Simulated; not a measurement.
# CaS: band gap against volume per atom

All results are calculated. Plane-wave density functional theory, PAW datasets, Gaussian smearing 0.05 eV: Kohn-Sham gaps of one periodic cell over its k-point mesh and, where one was run, its band path; band edges are those on the mesh.

Cell of the first row (space group F-43m, No. 216):
```
CaS
1.0
      0.0000     3.0723     3.0723
      3.0723     0.0000     3.0723
      3.0723     3.0723     0.0000
Ca S
1 1
Direct
  0.00000 0.00000 0.00000
  0.25000 0.25000 0.25000
```

Settings of every row: paw set soft_2; functional PBEsol; spin treatment none; moment partition spheres; spin axis none; wave cutoff 420 eV; k mesh 8x8x8; SCF start atoms; lower state search light; symmetry use detected.

Atom first moment, atom hubbard u: 0 on all atoms.

Limits: semilocal functionals tend to give too small a gap; the cell comes from a prototype or a list of computed structures and needn't be the stable phase.

```csv
row,volume per atom (Å³),band gap (eV),direct gap (eV)
1,28.999,3.71,3.716
2,29.602,3.648,3.723
3,29.603,3.648,3.723
4,29.774,3.631,3.725
5,30.208,?,?
6,30.812,3.526,3.678
7,31.416,3.466,3.603
```

Question: what band gap should row 5 give?

Worked fit of band gap. Take t = volume per atom − 30, in Å³. The shown rows have t = -1.001, -0.398, -0.397, -0.226, 0.812, 1.416. Least squares give band gap = 3.6078 − 0.10129 × t + 0.00082 × t² eV; a straight line predicts inner rows, each left out in turn, worse (root mean square 0.00046 against 0.00028 eV). All shown rows lie on it to the printed digit. The withheld row has t = 0.208, so the fit gives 3.6078 − 0.10129 × (0.208) + 0.00082 × (0.208)² = 3.587 eV.

The calculation gave 3.588 eV. The fit lies 0.001 eV (0.41 % of the column's range) below it, one unit of the last digit.

The other values of row 5: direct gap 3.729 eV.

Timing: 7 timed runs behind this (PBEsol single point; inputs of 2 atoms) needed 0.95 to 1.4 s of wall time each (median 0.97 s), on 4 threads (processor not recorded). Launch command: `dft run input.yaml --threads 4 --pin off --max-ram 4096MiB --backend cpu --events-out ev --progress --plain --runs-dir out`. The program was a development build.
